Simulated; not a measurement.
# Two self-consistent states of NiO, rocksalt type

An SCF can end in more than one state. Here NiO, rocksalt type, a structure type of another compound, with these elements put in, is run from each state found earlier: which lies lowest, and what else changes?

Program: an electronic-structure code. Level of theory: DFT, PBE, with U_eff = 2.92 eV on Ni d, plane waves, PAW. These are calculated values, not measurements.

## 1. The system as given

It takes space group Fm-3m (No. 225, cubic). The conventional cell has a = 4.246 Å, b = 4.246 Å, c = 4.246 Å, α = 90.00°, β = 90.00°, γ = 90.00°. Ni (site symmetry m-3m) has 6 O at 2.12 Å as nearest neighbours. Around O (site symmetry m-3m) lie 6 Ni at 2.12 Å.

Its coordinates follow in the input file.

The states: A, Ni1 up, Ni2 up (collinear spin); B, Ni1 up, Ni2 down (collinear spin). Each run reads its own saved solution as saved_state.

## 2. Run from state A

Input file input.yaml:

```yaml
crystal:
  lattice:
    - [4.245586, 2.122793, 2.122793]
    - [2.122793, 4.245586, 2.122793]
    - [2.122793, 2.122793, 4.245586]
  atoms:
    - { symbol: Ni, position: [0.0, 0.0, 0.0], spin: 2.0 }
    - { symbol: Ni, position: [0.5, 0.5, 0.5], spin: 2.0 }
    - { symbol: O, position: [0.25, 0.25, 0.25] }
    - { symbol: O, position: [0.75, 0.75, 0.75] }
kpoints:
  mp_grid: { grid: [7, 7, 7], shift: [0, 0, 0] }
magnetization:
  spin_polarized: true
scf:
  occupations: { method: fermi_dirac }
  lower_state_search: "off"
  max_iter: 200
hamiltonian:
  pseudopotentials: { kind: paw }
  xc: pbe
  hubbard:
    projectors: all-electron-ortho-atomic
    sites: [{ species: Ni, l: d, u_eff: 2.92 }]
basis:
  ecutwfc: 420
  fft_grid_basis: typed
output:
  forces: true
  stress: true
  eigenvalues: true
  bader: true
  populations: true
  elf: true
  write_potential: true
  volumetric_format: npy
  dos:
    e_range: [-12, 8]
    de: 0.05
    projected: { site_lists: { Ni: [Ni], O: [O] } }
checkpoint:
  read: saved_state
```

Log, cut to the lines that bear on the results:

```text
Warning: checkpoint.read: basis.xc_grid differs: saved 1, current 2 (points along each axis for each point of the dense box; where the key is left out runs that use forces, runs that use the stress, dielectric runs by a finite field, finite-displacement phonons, runs of [...]
Warning: RAYON_NUM_THREADS=1 ignored (pool sized by the plan → 1); use --threads N
Ni: projections on atomic orbitals take those of the free atom [Ne] 3s2 3p6 3d8 4s2, of charge +0.00 (hamiltonian.pseudopotentials.projection_atoms); the dataset's partial waves leave at most 1.6e-6 of an orbital's norm unspanned inside its sphere
O: projections on atomic orbitals take those of the free atom [He] 2s2 2p4, of charge +0.00 (hamiltonian.pseudopotentials.projection_atoms); the dataset's partial waves leave at most 1.9e-8 of an orbital's norm unspanned inside its sphere
[...]
Pseudopotentials: kind: paw
Pseudopotential: Ni, paw, valence charge 18, recommended cutoff 420 eV (normal), Ni.paw
Pseudopotential: O, paw, valence charge 6, recommended cutoff 420 eV (normal), O.paw
Functional definition: PBE
[...]
Crystal: 4 atoms, lattice volume = 38.263 Å³
Basis set: ecut = 420 eV, 707 PW (Γ), exchange–correlation on 72×72×72 points (8 copies of the dense FFT grid, shifted against one another)
Bands: 32, of which v1, the nominal top of the filled ones, is band 24 counted from 1 (23 counted from 0)
Symmetry: 24 space group operations
Space group: Fm-3m (ITA 225), of the structure as read, at distance tolerance 3.4e-5 Å
[...]
SCF converged after 9 iterations
Magnetization: 3.9988 μB (25.9994 up, 22.0006 down)
Absolute magnetization: 4.0163 μB (∫|ρ↑−ρ↓|, with the PAW one-centre terms)
Spin contamination: 0.0035 ħ² per cell (⟨S²⟩ above its minimum at these occupations)
Per-site moments (μB) at R_I (Å): [(1.6616359538544374, 0.8756521125), (1.6616359538544379, 0.8756521124999999), (0.2728115145467271, 0.8756521125), (0.272811514546727, 0.8756521124999999)]
Free energy (F): -12810.327021 eV
[...]
E sigma→0 (E₀):  -12810.326600 eV
Entropy (-TS):   -0.000843 eV (-0.211 meV/atom)
Fermi energy:    13.493235 eV
[...]
--- Forces (eV/Å), atoms counted from 1 ---
  atom   1  Ni     0.00000000    -0.00000000     0.00000000
  atom   2  Ni     0.00000000     0.00000000     0.00000000
  atom   3  O      0.00000000    -0.00000000     0.00000000
  atom   4  O      0.00000000     0.00000000     0.00000000
[...]
--- Stress (GPa, compression-positive) ---
        0.315517      -0.001777      -0.001777
       -0.001777       0.315517      -0.001777
       -0.001777      -0.001777       0.315517
  P = ⅓ Tr σ = 0.3155 GPa (3.155 kbar)
--- Band table (eV; the first three rows and the last of 88) ---
[...]
Occupation matrices written to <dir>
--- Löwdin populations: 4 sites ---
  site symbol       q [e]    m [muB]
     0     Ni     16.8441     1.6524
     1     Ni     16.8441     1.6524
     2      O      7.0376     0.3445
     3      O      7.0376     0.3445
  spilling = 0.004929 (of n_electrons = 48.000000)
--- Bader charges: 4 sites ---
  site symbol  charge [e]  shift [e]    m [muB]
     0     Ni      1.2189     0.0027     1.7039
     1     Ni      1.2189     0.0027     1.7039
     2      O     -1.2189     0.0027     0.2954
     3      O     -1.2189     0.0027     0.2954
  estimated error of the sums over rays = 4.0e-4 e
```

Wall time 32 s (1 thread of an Arm CPU, shared host); peak memory 0.43 GiB.

## 3. What state A looks like

States per cell by energy window, from dos.tsv and pdos.tsv (tetrahedra; eV from the Fermi level):

```tsv
from	to	total	up	down	Ni d	O p
-8.0	-7.0	1.23	1.06	0.17	0.41	0.65
-7.0	-6.0	4.38	3.10	1.27	2.01	2.06
-6.0	-5.0	2.90	1.75	1.15	1.62	1.16
-5.0	-4.0	4.70	2.57	2.13	3.34	1.23
-4.0	-3.0	5.43	3.52	1.91	3.78	1.49
-3.0	-2.0	6.49	1.95	4.53	4.33	1.99
-2.0	-1.0	2.37	1.52	0.84	0.92	1.39
-1.0	0.0	0.51	0.51	0.00	0.14	0.36
0.0	1.0	0.40	0.00	0.40	0.36	0.02
1.0	2.0	2.41	0.01	2.41	2.01	0.25
2.0	3.0	1.25	0.04	1.21	0.86	0.32
3.0	4.0	0.15	0.09	0.06	0.00	0.03
```

On the mesh the valence top lies at -0.49 eV and the conduction bottom at 0.37 eV on this scale.

Gathered by element (positive charge: electrons given up): Löwdin charges also hold the electrons that the projection spills.

```tsv
element	atoms	Bader charge (e)	Bader volume (Å³)	Löwdin charge (e)	Bader moment, size (μB)
Ni	2	+1.22	8.9	+1.16	1.70
O	2	-1.22	10.2	-1.04	0.30
```

The Löwdin projection spills 0.5 % of the electrons and depends on the orbitals chosen; where it disagrees with Bader's partition, neither is an observable.

Occupation eigenvalues of the Hubbard shells:

```tsv
atom	shell	spin	eigenvalues
Ni1	d	up	1.00 1.00 1.00 1.00 1.00
Ni1	d	down	0.17 0.17 1.00 1.00 1.00
Ni2	d	up	1.00 1.00 1.00 1.00 1.00
Ni2	d	down	0.17 0.17 1.00 1.00 1.00
```

The main site moments: Ni1 up, Ni2 up.

## 4. State B: the run

Edit input.yaml of step 2 so:

```diff
@@ -7,3 +7,3 @@
     - { symbol: Ni, position: [0.0, 0.0, 0.0], spin: 2.0 }
-    - { symbol: Ni, position: [0.5, 0.5, 0.5], spin: 2.0 }
+    - { symbol: Ni, position: [0.5, 0.5, 0.5], spin: -2.0 }
     - { symbol: O, position: [0.25, 0.25, 0.25] }
@@ -12,2 +12,13 @@
   mp_grid: { grid: [7, 7, 7], shift: [0, 0, 0] }
+  band_path:
+    path:
+      - [0.0, 0.0, 0.0]
+      - [0.5, 1.0, 0.5]
+      - [0.875, 1.25, 0.875]
+      - [1.125, 1.125, 0.75]
+      - [0.0, 0.0, 0.0]
+      - [1.0, 1.0, 1.0]
+      - [1.0, 1.25, 0.75]
+      - [0.5, 1.0, 0.5]
+    npoints: 8
 magnetization:
```

Log, cut to the lines that bear on the results:

```text
Warning: checkpoint.read: basis.xc_grid differs: saved 1, current 2 (points along each axis for each point of the dense box; where the key is left out runs that use forces, runs that use the stress, dielectric runs by a finite field, finite-displacement phonons, runs of [...]
Warning: RAYON_NUM_THREADS=1 ignored (pool sized by the plan → 1); use --threads N
Ni: projections on atomic orbitals take those of the free atom [Ne] 3s2 3p6 3d8 4s2, of charge +0.00 (hamiltonian.pseudopotentials.projection_atoms); the dataset's partial waves leave at most 1.6e-6 of an orbital's norm unspanned inside its sphere
O: projections on atomic orbitals take those of the free atom [He] 2s2 2p4, of charge +0.00 (hamiltonian.pseudopotentials.projection_atoms); the dataset's partial waves leave at most 1.9e-8 of an orbital's norm unspanned inside its sphere
[...]
[... 2 set-up lines as earlier in the session ...]
[...]
Fermi energy:    13.409591 eV
[...]
--- Forces (eV/Å), atoms counted from 1 ---
  atom   1  Ni    -0.00000000    -0.00000000     0.00000000
  atom   2  Ni     0.00000000    -0.00000000     0.00000000
  atom   3  O      0.00000006     0.00000006     0.00000006
  atom   4  O     -0.00000006    -0.00000006    -0.00000006
[...]
--- Stress (GPa, compression-positive) ---
       -3.008219      -0.112235      -0.112235
       -0.112235      -3.008219      -0.112235
       -0.112235      -0.112235      -3.008219
  P = ⅓ Tr σ = -3.0082 GPa (-30.082 kbar)
--- Band table (eV; the first three rows and the last of 88) ---
[...]
Occupation matrices written to <dir>
--- Löwdin populations: 4 sites ---
  site symbol       q [e]    m [muB]
     0     Ni     16.8815     1.5564
     1     Ni     16.8815    -1.5564
     2      O      7.0045    -0.0000
     3      O      7.0045    -0.0000
  spilling = 0.004748 (of n_electrons = 48.000000)
--- Bader charges: 4 sites ---
  site symbol  charge [e]  shift [e]    m [muB]
     0     Ni      1.1906     0.0026     1.5872
     1     Ni      1.1906     0.0026    -1.5872
     2      O     -1.1906     0.0026     0.0000
     3      O     -1.1906     0.0026     0.0000
  estimated error of the sums over rays = 3.7e-4 e
```

It took 38 s on 1 thread of an Arm CPU, shared host; peak memory 0.44 GiB.

## 5. What state B looks like

Counts of states in windows (eV from the Fermi level; tetrahedra), total and projected:

```tsv
from	to	total	up	down	Ni d	O p
-8.0	-7.0	0.78	0.39	0.39	0.21	0.44
-7.0	-6.0	3.28	1.64	1.64	1.09	1.85
-6.0	-5.0	4.87	2.44	2.44	2.74	1.99
-5.0	-4.0	2.98	1.49	1.49	1.72	1.19
-4.0	-3.0	4.94	2.47	2.47	3.88	0.96
-3.0	-2.0	7.14	3.58	3.58	5.14	1.79
-2.0	-1.0	4.01	2.00	2.00	1.85	2.06
-1.0	0.0	0.00	0.00	0.00	0.00	0.00
0.0	1.0	0.00	0.00	0.00	0.00	0.00
1.0	2.0	3.59	1.80	1.80	2.82	0.60
2.0	3.0	0.46	0.23	0.23	0.32	0.10
3.0	4.0	0.14	0.07	0.07	0.01	0.03
4.0	5.0	0.26	0.13	0.13	0.01	0.06
```

On the mesh the valence top lies at -1.16 eV and the conduction bottom at 1.20 eV on this scale.

By element, from the tables in the log (a charge is positive for electrons lost): Löwdin charges also hold the electrons that the projection spills.

```tsv
element	atoms	Bader charge (e)	Bader volume (Å³)	Löwdin charge (e)	Bader moment, size (μB)
Ni	2	+1.19	8.9	+1.12	1.59
O	2	-1.19	10.2	-1.01	0.00
```

Löwdin charges rest on a small set of atomic orbitals that misses 0.5 % of the electrons, so they need not add up to the cell's charge and can differ from Bader's even in sign.

Occupation eigenvalues of the Hubbard shells:

```tsv
atom	shell	spin	eigenvalues
Ni1	d	up	0.99 0.99 1.00 1.00 1.00
Ni1	d	down	0.20 0.20 1.00 1.00 1.00
Ni2	d	up	0.20 0.20 1.00 1.00 1.00
Ni2	d	down	0.99 0.99 1.00 1.00 1.00
```

The main site moments: Ni1 up, Ni2 down.

## 6. Results

```tsv
state	free energy (meV/atom)	largest site moment (μB)	size of the net moment (μB/cell)	gap (eV)	pressure (GPa)	largest force (eV/Å)	SCF cycles
A	76.8	1.66	4.00	0.87	0.3	0.00	9
B	0.0	1.57	0.00	2.24	-3.0	0.00	11
```

State B wins by 76.8 meV per atom over A. Gaps that take in a band path and gaps read on the mesh alone aren't sampled alike. At the same volume their pressures differ by 3.3 GPa. Every run converged, so convergence alone does not show that a state is the lowest.

Caveats: gaps of Fe, Co and Ni magnets can come out low on these datasets.
